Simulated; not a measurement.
This guess for Zn3In4O is about to be relaxed.

```cif
data_structure
_symmetry_space_group_name_H-M 'I-43m'
_symmetry_Int_Tables_number 217
_cell_length_a 6.8305
_cell_length_b 6.8305
_cell_length_c 6.8305
_cell_angle_alpha 90.000
_cell_angle_beta 90.000
_cell_angle_gamma 90.000
_cell_volume 318.68
loop_
_atom_site_label
_atom_site_type_symbol
_atom_site_symmetry_multiplicity
_atom_site_Wyckoff_symbol
_atom_site_fract_x
_atom_site_fract_y
_atom_site_fract_z
_atom_site_occupancy
Zn1 Zn 6 b 0.00000 0.50000 0.00000 1
In1 In 8 c 0.19209 0.19209 0.80791 1
O1 O 2 a 0.00000 0.00000 0.00000 1
```

Method: DFT PBE, scalar-relativistic, plane waves, PAW. Cutoff 420 eV, Gaussian smearing, Γ-centred meshes. Cell and atoms relax first on a coarse mesh, the cell is then made exact in the group found at 0.06 to 0.08 Å, and last on a converged mesh; the steps can't lower the symmetry of their start. No spin polarisation.

A guess keeps its type if space group and coordination stay and the shape of the cell changes little (axis ratios within about 15 %, angles within 6°); the volume may change.

Q: Does this structure survive the relaxation?

A: It keeps its type. The symmetry stays I-43m (No. 217). The volume per atom grows by 7.8 %, from 19.9 to 21.5 Å³. The shortest distance goes from 2.27 Å (In–O) to 2.26 Å (In–O). Counting neighbours within 15 % of an atom's shortest distance, the start has In 1, O 4, Zn 4 and the end In 1, O 4, Zn 4.

The last run used a 6×6×6 mesh for its 8-atom cell and Gaussian smearing of 0.10 eV. A structure relaxed within its symmetry needn't be a true minimum. Another cell of the same search, in P3m1, lies 90 meV/atom lower, so this cell isn't the stable form at this level.

Wall time of the runs with 8 atoms in the input, where recorded: PBE single point (2 runs), 14 to 17 s each; PBE cell relaxation (3 runs), 18 s to 2 min each. They ran on one thread of Intel Xeon 6975P-C (Granite Rapids). Launch command: `dft run input.yaml --threads 1 --pin off --max-ram 2560MiB --backend cpu --events-out ev --progress --plain --runs-dir out`. Each time covers all that its run computed. The hosts were shared, so the times are rough. The program was a development build.
